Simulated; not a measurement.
## Zn₃CdSe₄: computed properties

Method: DFT PBE, scalar-relativistic, plane waves, PAW.

Settings: cutoff 420 eV, Γ-centred mesh 8×8×8 on the computed 8-atom cell, Gaussian smearing of 0.02 eV; no spin polarisation.

The structure is relaxed at this level of theory with its symmetry kept, and needn't be the ground state of this composition.

```cif
data_structure
_symmetry_space_group_name_H-M 'I-42m'
_symmetry_Int_Tables_number 121
_cell_length_a 5.8496
_cell_length_b 5.8496
_cell_length_c 11.6682
_cell_angle_alpha 90.000
_cell_angle_beta 90.000
_cell_angle_gamma 90.000
_cell_volume 399.27
loop_
_atom_site_label
_atom_site_type_symbol
_atom_site_symmetry_multiplicity
_atom_site_Wyckoff_symbol
_atom_site_fract_x
_atom_site_fract_y
_atom_site_fract_z
_atom_site_occupancy
Zn1 Zn 2 a 0.00000 0.00000 0.00000 1
Zn2 Zn 4 d 0.50000 0.00000 0.25000 1
Cd1 Cd 2 b 0.50000 0.50000 0.00000 1
Se1 Se 8 i 0.73679 0.73679 0.36937 1
```

| Property | Result |
| --- | --- |
| Space group | I-42m (No. 121) |
| Volume per atom | 168.4 bohr³ |
| Formation energy from the elements' standard states (uncorrected) | -0.686 eV/atom |
| Kohn–Sham band gap | 0.93 eV |
| Orbital (Löwdin) character of the top 1 eV of the valence band | Se 4p 90 % |
| Orbital (Löwdin) character of the lowest 1 eV of the conduction band | Zn 4s 40 %, Se 4p 23 %, Se 4s 19 %, Cd 5s 15 % |
| Bader charge by site (e) | Zn (1 in the cell) 0.74, Zn (2 in the cell) 0.75, Cd (1 in the cell) 0.71, Se (4 in the cell) -0.74 |

The cell was found from a structure generator's guess, not taken from experiment. Kohn–Sham gaps at this level usually fall short of measured ones. Löwdin shares on free-atom orbitals overweight diffuse shells in the empty bands.

Wall time of the runs with 8 atoms in the input, where recorded: PBE cell relaxation, 4.3 min; PBE single point, 8.6 min. They ran on one thread of Arm Neoverse V2. Launch command: `dft run input.yaml --threads 1 --pin off --max-ram 2560MiB --backend cpu --events-out ev --progress --plain --runs-dir out`. Each time covers all that its run computed. The hosts were shared, so the times are rough. The program was a development build.
